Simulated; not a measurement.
# HfGe2: the cost of one run

Program: an electronic-structure code. Level of theory: reference: DFT PBE, plane waves, PAW, scalar-relativistic, no spin polarisation. These are calculated values, not measurements.

## Step 1: The structure to begin with

Symmetry: Cmcm, No. 63, orthorhombic system. Conventional cell: a = 3.907 Å, b = 15.441 Å, c = 3.878 Å, α = 90.00°, β = 90.00°, γ = 90.00°. Ge (site symmetry m2m) is surrounded by 4 Ge at 2.75 Å and 4 Hf at 2.95 to 2.96 Å. Hf (site symmetry m2m) is surrounded by 10 Ge at 2.85 to 3.21 Å. Ge (site symmetry m2m) has 2 Ge at 2.66 Å and 4 Hf at 2.85 Å as nearest neighbours.

Coordinates:

```xyz
6
Lattice="3.9073 0.0000 0.0000 1.9536 -7.7206 0.0000 0.0000 0.0000 -3.8777" Properties=species:S:1:pos:R:3 pbc="T T T"
Ge    3.9073   -3.8603   -2.9083
Ge    1.9536   -3.8603   -0.9694
Hf    1.9536   -6.0838   -2.9083
Hf    3.9073   -1.6368   -0.9694
Ge    1.9536   -0.9110   -2.9083
Ge    3.9073   -6.8096   -0.9694
```

## Step 2: Reference

File input.yaml:

```yaml
crystal:
  lattice:
    - [3.907265, 0.0, 0.0]
    - [1.953632, -7.720593, 0.0]
    - [0.0, 0.0, -3.877671]
  atoms:
    - { symbol: Ge, position: [0.75, 0.5, 0.75] }
    - { symbol: Ge, position: [0.25, 0.5, 0.25] }
    - { symbol: Hf, position: [0.106, 0.788, 0.75] }
    - { symbol: Hf, position: [0.894, 0.212, 0.25] }
    - { symbol: Ge, position: [0.441, 0.118, 0.75] }
    - { symbol: Ge, position: [0.559, 0.882, 0.25] }
  symmetry: { tolerance: 0.0003 }
kpoints:
  mp_grid: { grid: [5, 5, 5], shift: [0, 0, 0] }
magnetization:
  spin_polarized: false
scf:
  occupations: { method: fermi_dirac }
hamiltonian:
  pseudopotentials: { kind: paw }
  xc: pbe
basis:
  ecutwfc: 420
output:
  forces: true
  stress: true
  eigenvalues: true
```

On the command line:

```
$ dft run input.yaml --threads 1 --pin off --max-ram 2560MiB --backend cpu --events-out ev --progress --plain --runs-dir out
```

**Question.** How long does this run take on 1 thread of an x86-64 CPU, shared host, and how much memory does it need?

About 12 s, with a peak of 0.72 GiB.
